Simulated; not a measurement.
## Zn3CdS4 (Pmm2) at 2 levels of theory

One geometry, relaxed with PBE; plane waves with PAW potentials, scalar-relativistic. No spin polarisation. Gaps are the least over mesh and band path; pressure is positive in compression.

```
CELL_PARAMETERS angstrom
3.91748 0.00000 0.00000
0.00000 7.87645 0.00000
0.00000 0.00000 5.57360
ATOMIC_POSITIONS crystal
Zn 0.50000 0.25954 0.49952
Zn 0.00000 0.50000 0.99897
Zn 0.50000 0.74046 0.49952
Cd 0.00000 0.00000 0.99807
S 0.50000 0.00000 0.28644
S 0.00000 0.26506 0.73804
S 0.50000 0.50000 0.24139
S 0.00000 0.73494 0.73804
```

```
level  cutoff (eV)  k mesh  gap (eV)  pressure (GPa)
  PBE          420   8×4×6      1.64             0.0
```

What comes out on the same cell with r2SCAN?

| level | cutoff (eV) | k mesh | gap (eV) | pressure (GPa) |
| --- | --- | --- | --- | --- |
| r2SCAN | 500 | 8×4×6 | 2.15 | -2.0 |

It was reached by relaxing an invented guess, and it needn't be the stable form of this composition.

Wall times with 8 atoms in the input, where recorded: PBE cell relaxation, 14 s; PBE single point, 52 s; r2SCAN single point, 69 s. They ran on 4 threads of Intel Xeon 6975P-C (Granite Rapids). This isn't a like-for-like benchmark. The hosts were shared, so the times are rough. The program was a development build.
